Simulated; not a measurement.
A run on AlIn3Sb4, ordered on the zincblende lattice (I-42m) with 8 atoms a cell left the output below. Cell and atoms come from a relaxation with r2SCAN.

Structure:
```xyz
8
Lattice="-3.2285 3.2285 6.4524 3.2285 -3.2285 6.4524 3.2285 3.2285 -6.4524" Properties=species:S:1:pos:R:3 pbc="T T T"
Al    0.0000    0.0000    0.0000
Sb    1.5460    1.5460    1.5587
In    0.0000    3.2285    3.2262
Sb    1.6824   -1.6824    4.8937
In    0.0000    0.0000    6.4524
Sb    1.6824    1.6824    8.0111
In    3.2285    0.0000    3.2262
Sb   -1.6824    1.6824    4.8937
```

Main lines of the log:
```
scf.n_extra_bands = 6 over 51 filled bands (N_el = 102.0): the run solves 57 bands
Functional definition: r2SCAN
Crystal: 8 atoms, lattice volume = 269.012 Å³
Basis set: ecut = 500 eV, 6827 PW (Γ)
Bands: 57, of which v1, the nominal top of the filled ones, is band 51 counted from 1 (50 counted from 0)
Symmetry: 8 space group operations
Space group: I-42m (ITA 121)
k-points: 30 of 216 (time reversal used)
preconditioner: auto → Resta (q_TF=auto, 2.321 Å⁻¹)  ε∞=3.1  [insulator: Δε(μ)=0.453 eV  σ=0.020 eV  ℏωp=17.8 eV]
SCF 1 converged in 7 iterations: F = -43374.380555 eV  dr2 = 1.07e-8
Free energy (F): -43374.380555 eV
Fermi energy:    6.856564 eV
--- Per-component energies (eV) ---
  E_band       = -1085.564283
  E_kinetic    = 1575.764390
  E_local      = -11819.621426
  E_nonlocal   = 2568.470703
  E_hartree    = 5138.891342
  E_xc         = -1146.043832
  E_vxc        = -758.309698
  E_paw        = -31440.365311
  E_vpaw       = -2980.709306
  E_vtau       = 51.059039
  E_ewald      = -8256.337119
  E_core_change = 4.860677
--- Forces (eV/Å), atoms counted from 1 ---
  atom   1  Al      0.00000      0.00000      0.00000
  atom   2  Sb    -0.00007    -0.00007    -0.00003
  atom   3  In      0.00000      0.00000      0.00000
  atom   4  Sb      0.00007    -0.00007      0.00003
  atom   5  In      0.00000      0.00000      0.00000
  atom   6  Sb      0.00007      0.00007    -0.00003
  atom   7  In      0.00000      0.00000      0.00000
  atom   8  Sb    -0.00007      0.00007      0.00003
--- Stress (GPa, compression-positive) ---
       -0.002762       0.000000       0.000000
        0.000000      -0.002762       0.000000
        0.000000       0.000000      -0.002823
  P = ⅓ Tr σ = -0.0028 GPa (-0.028 kbar)
--- Band table (eV; the first three rows and the last of 30) ---
  k-point 0: bands = […, 3.8578, 4.3985, 4.3985, 6.5624, 6.5959, 6.5959, 7.1014, 8.1201, 8.2363, 9.8628, …]
  k-point 1: bands = […, 4.4082, 4.5948, 4.6809, 4.8804, 6.0356, 6.4944, 8.2078, 8.3461, 9.3537, 9.6603, …]
  k-point 2: bands = […, 4.6174, 4.9091, 4.9180, 5.3316, 5.3808, 6.1518, 8.4605, 8.5862, 8.8818, 8.9701, …]
  k-point 29: bands = […, 4.3314, 4.4366, 5.1006, 5.1006, 5.3060, 5.3060, 7.9641, 8.1425, 8.2388, 8.2388, …]
```

Levels at the listed points, from bands.tsv (eV from the Fermi energy, bands near the gap, counted from 0):
```tsv
# k_distance	band_46	band_47	band_48	band_49	band_50	band_51	band_52	band_53	band_54
# fermi_ev = 6.856564
# [0, 0, 0] at k_distance = 0.000000
# [0, 0, 0.5] at k_distance = 0.688081
# [0.25, 0.25, 0.25] at k_distance = 0.931525
# [0, 0.5, 0] at k_distance = 1.418071
# [0.5, 0.5, -0.5] at k_distance = 1.962123
# [0.3125874908, 0.6874125092, -0.3125874908] at k_distance = 2.326863
# [-0.3125874908, 0.3125874908, 0.3125874908] at k_distance = 2.871296
# [-0.1251749816, 0.1251749816, 0.5] at k_distance = 3.236035
# [0.5, 0.5, -0.1251749816] at k_distance = 3.780468
# levels_relative_to = fermi_ev
0.000	-2.458	-2.458	-0.294	-0.261	-0.261	0.245	1.264	1.380	3.006
0.688	-1.366	-1.259	-1.207	-1.139	-1.048	0.640	0.750	2.102	2.314
0.932	-2.068	-1.378	-1.378	-1.199	-1.057	1.278	1.646	1.646	1.922
1.418	-2.178	-2.110	-2.077	-1.397	-1.252	2.131	2.404	2.765	2.776
1.962	-2.420	-1.756	-1.756	-1.551	-1.551	1.108	1.286	1.382	1.382
2.327	-2.624	-2.015	-1.999	-1.273	-1.092	1.362	2.202	2.205	2.541
2.871	-2.624	-2.015	-1.999	-1.273	-1.092	1.362	2.202	2.205	2.541
3.236	-1.614	-1.442	-1.434	-1.383	-1.158	1.009	1.125	2.711	2.758
3.780	-1.614	-1.442	-1.434	-1.383	-1.158	1.009	1.125	2.711	2.758
```
In order the rows are Γ, X, P, N, M, S, S₀, R, G.

Question: What input produced it? Give the YAML.

Answer:
```yaml
crystal:
  # lattice and atoms as above
kpoints:
  mp_grid: { grid: [6, 6, 6] }
  band_path:
    path:
      - [0.0, 0.0, 0.0]
      - [0.0, 0.0, 0.5]
      - [0.25, 0.25, 0.25]
      - [0.0, 0.5, 0.0]
      - [0.5, 0.5, -0.5]
      - [0.3125874908, 0.6874125092, -0.3125874908]
      - [-0.3125874908, 0.3125874908, 0.3125874908]
      - [-0.1251749816, 0.1251749816, 0.5]
      - [0.5, 0.5, -0.1251749816]
    npoints: 1
hamiltonian:
  xc: r2scan
scf:
  occupations: { method: fermi_dirac, width: 0.02 }
  n_extra_bands: 6
output:
  forces: true
  stress: true
  eigenvalues: true
```
A single point prints forces and stress when the output block asks for them. The term E_vtau belongs to a meta-GGA, which reads the kinetic-energy density. Keys that only write grids to files are left aside. Keys that aren't typed take their defaults; thresholds and the kind of smearing can't be read off these lines.

Command: `dft run input.yaml --threads 2 --pin off --max-ram 20275MiB --backend cpu --events-out ev --progress --plain --runs-dir out`. Wall time 40 s on 2 threads of AMD EPYC 7R13 Processor (Zen 3), on a shared host, load about 1.9 per core; peak host memory 1.7 GiB.

Simulation only: spin-unpolarised, and no claim that this is the phase found in nature.

No spin-orbit coupling is included; it can move band edges with weight on the heavy atoms by tenths of an eV.
